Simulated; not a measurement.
Orderings of Al₃BSb₄ on the zinc blende lattice

Computed with DFT PBE, scalar-relativistic, plane waves, PAW. All cells share a 420 eV cutoff and Γ-centred k meshes spaced at most about 0.3 Å⁻¹ (about 0.25 or finer for metals, 2π included). No spin polarisation.

All energies are static (0 K, no zero-point motion). Each row is a relaxed arrangement of Al and B on shared sites of the zinc blende type. The column n gives the unlike atoms among the 12 nearest shared sites, averaged over those sites; energies count from the lowest row.

```tsv
row	space group	source	atoms	n (of 12)	V (Å³/atom)	gap on mesh (eV)	ΔE (meV/atom)
1	P-4m2 (No. 115)	invented	8	4.00	27.04	0.19	14.8
2	Amm2 (No. 38)	invented	8	5.00	27.09	0.10	?
3	P-43m (No. 215)	invented	8	6.00	26.96	0	0.0
```

The cell of row 2:

```cif
data_structure
_symmetry_space_group_name_H-M 'Amm2'
_symmetry_Int_Tables_number 38
_cell_length_a 4.2200
_cell_length_b 8.5032
_cell_length_c 12.0808
_cell_angle_alpha 90.000
_cell_angle_beta 90.000
_cell_angle_gamma 90.000
_cell_volume 433.50
loop_
_atom_site_label
_atom_site_type_symbol
_atom_site_symmetry_multiplicity
_atom_site_Wyckoff_symbol
_atom_site_fract_x
_atom_site_fract_y
_atom_site_fract_z
_atom_site_occupancy
Al1 Al 2 a 0.00000 0.50000 0.49762 1
Al2 Al 4 e 0.50000 0.74991 0.75042 1
B1 B 2 a 0.00000 0.50000 0.99826 1
Sb1 Sb 2 b 0.50000 0.50000 0.62465 1
Sb2 Sb 4 d 0.00000 0.72782 0.88543 1
Sb3 Sb 2 b 0.50000 0.50000 0.10777 1
```

Problem. Take rows 1 and 3 to fix a model with nearest pairs alone, and estimate the missing value.

Solution. The slope is (0.0 − 14.8)/(6.00 − 4.00) = -7.4 meV/atom for each unlike neighbour. At n = 5.00 that gives 14.8 + (-7.4) × (5.00 − 4.00) = 7.4 meV/atom. The computed value is 19.9 meV/atom, so the model is off by -12.5. Nearest pairs aren't enough here: farther pairs and the strain of relaxing around atoms of unlike size count too.

These runs have no spin–orbit coupling, which can matter for Sb. Kohn–Sham gaps at this level usually fall short of measured ones. The missing spin–orbit coupling can work the other way here. The one arrangement computed on the wurtzite type lies 38 meV/atom higher than the lowest row. Only small cells were tried; in real samples the shared sites are often disordered. Some types were kept out of the candidates beforehand, so the set may lack a known form.

Run times: 4 of the runs behind this (PBE cell relaxation; inputs of 8 atoms) took 91 s to 6.8 min of wall time each, on one thread of Arm Neoverse V1. Launch command: `dft run input.yaml --threads 1 --pin off --max-ram 2560MiB --backend cpu --events-out ev --progress --plain --runs-dir out`. The hosts were shared, so the times are rough. The program was a development build.
